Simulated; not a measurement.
YN in the zincblende structure was relaxed with 5 functionals in a plane-wave code, cell and atoms free, the symmetry of the start kept (meshes: PBE 8×8×8, r2SCAN 8×8×8, PBEsol 8×8×8, LDA 8×8×8, HSE06 6×6×6). Note: simulated data, non-magnetic, for a generated structure that need not be the stable one.

The r2SCAN result:
```cif
data_structure
_symmetry_space_group_name_H-M 'P 1'
_symmetry_Int_Tables_number 1
_cell_length_a 3.7246
_cell_length_b 3.7246
_cell_length_c 3.7246
_cell_angle_alpha 60.000
_cell_angle_beta 60.000
_cell_angle_gamma 60.000
_cell_volume 36.54
loop_
_atom_site_label
_atom_site_type_symbol
_atom_site_fract_x
_atom_site_fract_y
_atom_site_fract_z
_atom_site_occupancy
Y1 Y 0.00000 0.00000 0.00000 1
N1 N 0.25000 0.25000 0.25000 1
```

The symmetry is F-43m (No. 216, cubic); a = 5.267 Å in the conventional setting, 18.27 Å³ an atom. Around Y lie 4 N at 2.28 Å; around N lie 4 Y at 2.28 Å.

Question: What lattice does LDA give?

Answer: a = 5.185 Å; the volume differs by -4.6 % from r2SCAN's. Around Y lie 4 N at 2.25 Å; around N lie 4 Y at 2.25 Å.

Question: How does the cell change with PBEsol?

Answer: a = 5.226 Å; the volume differs by -2.3 % from r2SCAN's. Y is surrounded by 4 N at 2.26 Å; N is surrounded by 4 Y at 2.26 Å.

Question: Held at the r2SCAN cell, what mean stress do LDA and PBE find, and does its sign point to their own minimum?

Answer: Yes. LDA -5.43 GPa, and its relaxed volume is -4.6 % from r2SCAN's; PBE +0.73 GPa, and its relaxed volume is +0.6 % from r2SCAN's. Compression counts positive, so a positive stress asks for a larger cell.

Wall time of the runs with 2 atoms in the input: LDA single point, 1.2 s; PBE band structure, 1.5 s; LDA relaxation, 4.8 s; PBEsol relaxation, 5.6 s; r2SCAN relaxation, 6.3 s; PBE relaxation, 6.5 s; HSE06 relaxation, 50 s. They ran on 2 threads of Arm Neoverse V1. The times give a sense of scale, and aren't a controlled comparison. The hosts were shared, and the program was a development build.
